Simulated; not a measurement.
## Spin spirals in GdAg — the program, plane waves and PAW

Space group Pm-3m (No. 221), 2 atoms in the cell of the first input below: a = 3.660 Å, b = 3.660 Å, c = 3.660 Å, α = 90.00°, β = 90.00°, γ = 90.00°.

The cell was built from a prototype of a structure type listed for this compound, at its measured volume, taken without relaxation (pressure 1.2 GPa with this functional, without spin–orbit coupling). Functional: PBE+U (Gd 7 eV).

Each state is solved self-consistently from atoms in the crystal's own cell, by the generalised Bloch theorem and without spin–orbit coupling. One of the inputs (q = (0.000, 0.500, 0.000)); the others differ in the wave vector alone:

```yaml
crystal:
  lattice:
    - [3.6599976112, 0.0, 0.0]
    - [0.0, 3.6599976112, 0.0]
    - [0.0, 0.0, 3.6599976112]
  atoms:
    - { symbol: Gd, position: [0.0, 0.0, 0.0], spin: 7.86, spin_axis: [1.0, 0.0, 0.0] }
    - { symbol: Ag, position: [0.5, 0.5, 0.5] }
basis:
  ecutwfc: 420
  ecutrho_ratio: 4
kpoints:
  mp_grid: { grid: [8, 8, 8] }
hamiltonian:
  xc: pbe
  hubbard: { sites: [{ species: Gd, l: f, u_eff: 7.0 }] }
scf:
  occupations: { method: gaussian, width: 0.05 }
  lower_state_search: "off"
output:
  forces: true
  stress: false
  eigenvalues: true
  populations: true
  hubbard: { sites: [{ species: Gd, l: f }] }
magnetization:
  noncollinear: true
  spin_orbit: false
  spin_spiral: { q: [0.0, 0.5, 0.0] }
```

```bash
dft run input.yaml --threads 4 --pin off --max-ram 9216MiB --backend cpu --events-out ev --progress --plain --runs-dir out
```

Time: 3.7 min on 4 threads of Arm Neoverse V2, with other jobs on the host, peak memory 3.4 GiB.

Q: Rank these by energy, lowest first (extrapolated to zero smearing, counted from the spiral at q = 0, meV per cell).
A. q = (0.000, 0.000, 0.000)
B. q = (0.000, 0.500, 0.000)
C. q = (0.500, 0.500, 0.000)

A: C (-22.51), B (-10.57), A (0.00).

```tsv
order	meV per cell	largest spin moment, Gaussian weights (μB)
q = (0.000, 0.000, 0.000)	0.00	6.81
q = (0.000, 0.500, 0.000)	-10.57	6.86
q = (0.500, 0.500, 0.000)	-22.51	6.87
```

The spin moment changes by 1 % over these states. 6 further states did not converge in the time given: q = (0.500, 0.500, 0.500), q = (0.000, 0.250, 0.000), q = (0.250, 0.250, 0.000), q = (0.250, 0.250, 0.250), q = (0.000, 0.125, 0.000), q = (0.000, 0.375, 0.000).

Caveats: each run may end in a state that is not the lowest; filled bands differ between k-points; only the orders listed are compared, and the order found in nature may be another, or none; the ferromagnetic state is metallic at this level, and the k-mesh was not tested.

Both antiferromagnetic arrangements lie below the ferromagnetic one, and q = (0.500, 0.500, 0.000) is lowest, in line with the antiferromagnetic order known for GdAg. At these zone-boundary vectors the spirals are collinear: ferromagnetic planes alternate in the second state, ferromagnetic chains in the third. The nearly constant moment, close to that of a half-filled 4f shell, points to a change in coupling between robust local moments rather than in their size. Since the 4f orbitals hardly overlap between sites, that coupling is carried by conduction electrons, polarised through on-site 4f–5d exchange, and its sign depends on distance and band filling.

The energy falls by similar steps as first one and then two of the cubic axes become antiparallel, which suggests antiferromagnetic nearest-neighbour exchange, although two energy differences cannot separate it from couplings to more distant shells. Nearest-neighbour exchange alone would favour reversal along all three axes, so the observed order probably also needs antiferromagnetic second-neighbour coupling, which these energies do not establish.
